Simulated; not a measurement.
# Single run: Ga3Cu2Te

The command:

```bash
dft run input.yaml --threads 1 --pin off --max-ram 2560MiB --backend cpu --events-out ev --progress --plain --runs-dir out
```

Input:

```yaml
crystal:
  lattice:
    - [5.95459, -6.5e-05, 0.002434]
    - [-3.2e-05, 2.979155, 0.000148]
    - [0.002511, 0.000305, 6.147595]
  atoms:
    - { symbol: Te, position: [0.236272, 0.528808, 0.307175] }
    - { symbol: Ga, position: [0.725764, 0.586357, 0.289275] }
    - { symbol: Ga, position: [0.255096, 0.51113, 0.693961] }
    - { symbol: Ga, position: [0.713966, 0.534388, 0.757502] }
    - { symbol: Cu, position: [0.042448, 0.020222, 0.975084] }
    - { symbol: Cu, position: [0.492843, 0.977357, 0.025144] }
kpoints:
  mp_grid: { grid: [3, 6, 3], shift: [0.5, 0.0, 0.5] }
magnetization:
  spin_polarized: true
scf:
  occupations: { method: gaussian, width: 0.1831 }
  mixing: { algorithm: msr1, beta: 0.9, ndim: 2 }
hamiltonian:
  pseudopotentials: { kind: paw }
  xc: r2scan
  hubbard:
    projectors: all-electron-ortho-atomic
    sites: [{ species: Cu, l: d, u_eff: 5.1 }]
basis:
  ecutwfc: 500
output:
  forces: true
  stress: true
  eigenvalues: true
accuracy: low
```

Origin of the cell: a cell with a point defect, so it need not be a known compound.

Output (shortened):

```
settings of this run that can trade accuracy for cost: accuracy: low. Do not mix this run's numbers with those of runs without the same settings; the input reference describes each key
Te: projections on atomic orbitals take those of the free atom [Kr] 4d10 5s2 5p4, of charge +0.00 (hamiltonian.pseudopotentials.projection_atoms); the dataset's partial waves leave at most 7. […]
Ga: projections on atomic orbitals take those of the free atom [Ar] 3d10 4s2 4p1, of charge +0.00 (hamiltonian.pseudopotentials.projection_atoms); the dataset's partial waves leave at most 1. […]
Cu: projections on atomic orbitals take those of the free atom [Ne] 3s2 3p6 3d10 4s1, of charge +0.00 (hamiltonian.pseudopotentials.projection_atoms); the dataset's partial waves leave at mos […]
Pseudopotentials: kind: paw
Pseudopotential: Te, paw, valence charge 16, recommended cutoff 500 eV (meta_gga), Te.paw
Pseudopotential: Ga, paw, valence charge 13, recommended cutoff 500 eV (meta_gga), Ga.paw
Pseudopotential: Cu, paw, valence charge 19, recommended cutoff 500 eV (meta_gga), Cu.paw
Functional definition: r2SCAN
  exchange = r2scan_x(k0 = k0, k1 = k1, a1 = a1)
  correlation = r2scan_c
[… 15 lines left out …]
Initial density: superposition of atomic densities (chi_scale 0.1, normalization cell, long waves kept (reshape's long-wave potential 0.06 eV rms))
Functional: x = r2scan, c = r2scan; τ floored in thin density (d = 2e-4 eV/Å³)
SCF iter   1: F=—  HF=-31626.350356 eV  Δρ=2.98e-2  dr2=8.31e0  dr2_τ=3.66e-3  dr2_m=0.00e0  M=0.000 μB ∫|m|=0.000 μB  defer=1
SCF iter   2: F=—  HF=-31625.836465 eV  Δρ=3.10e-2  dr2=2.64e0  dr2_τ=8.26e-3  dr2_m=0.00e0  M=0.000 μB ∫|m|=0.000 μB  defer=86
SCF iter   3: F=—  HF=-31622.950877 eV  Δρ=2.84e-2  dr2=5.70e-1  dr2_τ=6.19e-3  dr2_m=3.87e-1  M=3.102 μB ∫|m|=3.128 μB  defer=91
SCF iter   4: F=—  HF=-31624.721296 eV  Δρ=2.26e-2  dr2=3.68e-1  dr2_τ=4.36e-3  dr2_m=2.27e-1  M=0.854 μB ∫|m|=0.903 μB  defer=172
[… 14 lines left out …]
SCF iter  19: F=—  HF=-31625.066858 eV  Δρ=1.33e-5  dr2=6.95e-7  dr2_τ=1.16e-9  dr2_m=0.00e0  M=0.000 μB ∫|m|=0.000 μB  defer=83
SCF iter  20: F=—  HF=-31625.066858 eV  Δρ=1.94e-5  dr2=1.11e-6  dr2_τ=1.74e-9  dr2_m=0.00e0  M=0.000 μB ∫|m|=0.000 μB  defer=83
SCF iter  21: F=—  HF=-31625.066858 eV  Δρ=5.41e-6  dr2=1.42e-7  dr2_τ=2.43e-10  dr2_m=0.00e0  M=0.000 μB ∫|m|=0.000 μB  defer=83
SCF iter  22: F=-31625.066858 eV  HF=-31625.066858 eV  Δρ=2.73e-6  dr2=4.12e-8  dr2_τ=6.20e-11  dr2_m=0.00e0  M=0.000 μB ∫|m|=0.000 μB
SCF 1 converged in 22 iterations: F = -31625.066858 eV  dr2 = 4.12e-8
SCF converged after 22 iterations
Magnetization: 0.0000 μB (46.5000 up, 46.5000 down)
Absolute magnetization: 0.0000 μB (∫|ρ↑−ρ↓|)
Spin contamination: 0.0000 ħ² per cell (⟨S²⟩ above its minimum at these occupations)
Per-site moments (μB) at R_I (Å): [(0.0, 0.982209), (0.0, 1.003699), (0.0, 0.982209), (0.0, 1.025408), (0.0, 1.069708), (0.0, 1.003699)]
Free energy (F): -31625.066858 eV
[… 28 lines left out …]
  atom   4  Ga     0.453231    -0.114734    -0.400431
  atom   5  Cu    -0.524884    -0.006068    -0.838385
  atom   6  Cu     0.177260     0.417144    -0.744870
  max |Σ_I F_I| component: 2.97e-5 eV/Å
--- Stress (GPa, compression-positive) ---
        0.548686      -0.766084      -0.436349
       -0.766084       7.133267      -0.308510
       -0.436349      -0.308510       8.422085
  P = ⅓ Tr σ = 5.3680 GPa (53.680 kbar)
Occupation matrices written to <dir>
settings of this run that can trade accuracy for cost: accuracy: low. Do not mix this run's numbers with those of runs without the same settings; the input reference describes each key
```

Caveats: no moments, though an odd count or open d shells may carry them; no spin-orbit coupling, though heavy elements are present; settings drawn outside the advised range, so the result may not be the system's; spin is on but no moment was typed; the k mesh is coarse if the cell is a metal; wide smearing.

Time: 61 s of wall time on 1 CPU thread(s) of a shared host, from the program's own first density.
